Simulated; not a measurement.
CaO built on the CsCl prototype, relaxed with r2SCAN, was run in a plane-wave code under altered settings. All numbers are computed, without spin polarisation but where a row says otherwise.

```
Ca O
1.0
     2.90321    0.00000    0.00000
     0.00000    2.90321    0.00000
     0.00000    0.00000    2.90321
Ca O
1 1
Cartesian
  0.0000 0.0000 0.0000
  1.4516 1.4516 1.4516
```

The base run's other keys:
```yaml
kpoints:
  mp_grid: { grid: [4, 4, 4] }
hamiltonian:
  xc: hse06
scf:
  occupations: { method: fixed }
  n_extra_bands: 4
```

It takes 13 iterations with 461 plane waves at 420 eV and 10 k points, and leaves a mean stress of +0.51 GPa. The gap over this mesh is 4.472 eV.

Outcomes, with energy and stress as changes against the base:
```
                                 setting            outcome  ΔF (meV/atom)  Δ mean stress (GPa)  gap on the mesh (eV)  iterations
PBE hybrid, exx coeff 0.3, omega 0.5 1/Å          converged              –                 -0.1                 3.990          13
PBE hybrid, exx coeff 0.3, omega 0.1 1/Å          converged              –                 -0.7                 5.275          13
PBE hybrid, exx coeff 0.4, omega 0.5 1/Å          converged              –                 -1.2                 4.423          13
PBE hybrid, exx coeff 0.5, omega 0.5 1/Å          converged              –                 -2.3                 4.864          16
magnetization.initial_magnetization: 0.5            refused              –                    –                     –           –
                      basis.ecutwfc: 250  converged, warned           +928                 +0.3                 4.557          13
```
A dash marks a value that wasn't obtained or can't be compared. Stress is positive in compression.

- PBE hybrid, exx coeff 0.3, omega 0.5 1/Å. That is 30 % exact exchange, screened with ω = 0.5 1/Å, against HSE06's 25 % screened at 0.208 1/Å. The mean stress moves by -0.1 GPa and the gap on the mesh by -0.482 eV (to 3.990). Totals of different functionals aren't comparable.
- PBE hybrid, exx coeff 0.3, omega 0.1 1/Å. That is 30 % exact exchange, screened with ω = 0.1 1/Å, against HSE06's 25 % screened at 0.208 1/Å. The mean stress moves by -0.7 GPa and the gap on the mesh by +0.803 eV (to 5.275). Totals of different functionals aren't comparable. The program warns that on this mesh the truncation of the exchange isn't bounded, so part of the change can be an error of the mesh.
- PBE hybrid, exx coeff 0.5, omega 0.5 1/Å. That is 50 % exact exchange, screened with ω = 0.5 1/Å, against HSE06's 25 % screened at 0.208 1/Å. The mean stress moves by -2.3 GPa and the gap on the mesh by +0.392 eV (to 4.864). Totals of different functionals aren't comparable.
- magnetization.initial_magnetization: 0.5. It is rejected at once. Error: inconsistent input (scf.occupations.method, magnetization): a σ = 0 step fill (method: fixed, or a smearing width below the step floor) with no hard lock on the total moment puts the same N_el/2 bands in each spin channel, which gives a total moment of zero, but the starting moments sum to +0.5000 μB […]
- basis.ecutwfc: 250. 251 plane waves in place of 461. The free energy moves by +928 meV an atom, the mean stress by +0.3 GPa and the gap on the mesh by +0.085 eV (to 4.557). The basis is too small: these are errors of the cutoff. Warned: cutoff below recommended.

The program warns that its thresholds are loose for a hybrid's stress.

The meshes of the hybrids are coarse, so their gaps aren't converged to the digits shown.

Timing: 6 of the runs behind this (inputs of 2 atoms) needed 11 to 20 s of wall time each (median 18 s), on 4 threads (processor not recorded). Of these: HSE06 single point, 15 s. Launch command: `dft run input.yaml --threads 4 --pin off --max-ram 3686MiB --backend cpu --events-out ev --progress --plain --runs-dir out`. The program was a development build.
